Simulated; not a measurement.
A relaxed cell of VMo2S6 is given with its symmetry left out. The cell was found from a structure generator's guess, not taken from experiment.

All numbers below come from DFT PBE, scalar-relativistic, plane waves, PAW. Cutoff 420 eV, Γ-centred mesh, Gaussian smearing, collinear spin.

```
V Mo S
1.0
     3.18741    0.00000    0.00000
    -1.59370    2.76038    0.00000
     0.00000    0.00000   22.23394
V Mo S
1 2 6
Direct
  0.00000 0.00000 0.50000
  0.33333 0.66667 0.83236
  0.66667 0.33333 0.16764
  0.66667 0.33333 0.76097
  0.00000 0.00000 0.09624
  0.33333 0.66667 0.43405
  0.66667 0.33333 0.56595
  0.00000 0.00000 0.90376
  0.33333 0.66667 0.23903
```

Energies over the elements count from the elements' standard structures at the same level, with no fitted energy shifts.

(1) Find its symmetry and describe it.

(2) How far does it lie from the elements in energy?

(3) Is it a metal?

(4) Which magnetic moments does it keep?

Answers

(1) P-3m1 (No. 164). Conventional cell: a = 3.187 Å, c = 22.234 Å. Around V lie 6 S at 2.35 Å; around Mo lie 6 S at 2.43 Å; S on its first site is surrounded by 3 Mo at 2.43 Å; S on its second site is surrounded by 3 Mo at 2.43 Å; 1 more site not described.

(2) −0.70 eV/atom.

(3) Yes, bands cross the Fermi level on the 12×12×2 mesh.

(4) 0.02 μB per atom net, the space between the atoms included; by site: V 0.2 μB.

The last run used collinear spin, a 12×12×2 mesh (in the run's order of axes) for its 9-atom cell and Gaussian smearing of 0.10 eV. Weakly bound directions are ill-defined at this level, which has no dispersion term. No Hubbard U is applied to the 3d shell of V. The reference form of S is held partly by dispersion forces, which this level lacks. The magnetic state reached may not be the lowest. A structure relaxed within its symmetry needn't be a true minimum. Another cell of VMo2S6 relaxed alike but without spin, in P-62m, lies 170 meV/atom lower, so this cell isn't the stable form at this level.

Wall-clock times with 9 atoms in the input, where recorded: PBE single point, 13 s; PBE cell relaxation (3 runs), 34 s to 3.4 min each. They ran on one thread of Intel Xeon 6975P-C (Granite Rapids). Launch command: `dft run input.yaml --threads 1 --pin off --max-ram 2560MiB --backend cpu --events-out ev --progress --plain --runs-dir out`. This isn't a like-for-like benchmark. The hosts were shared, so the times are rough. The program was a development build.
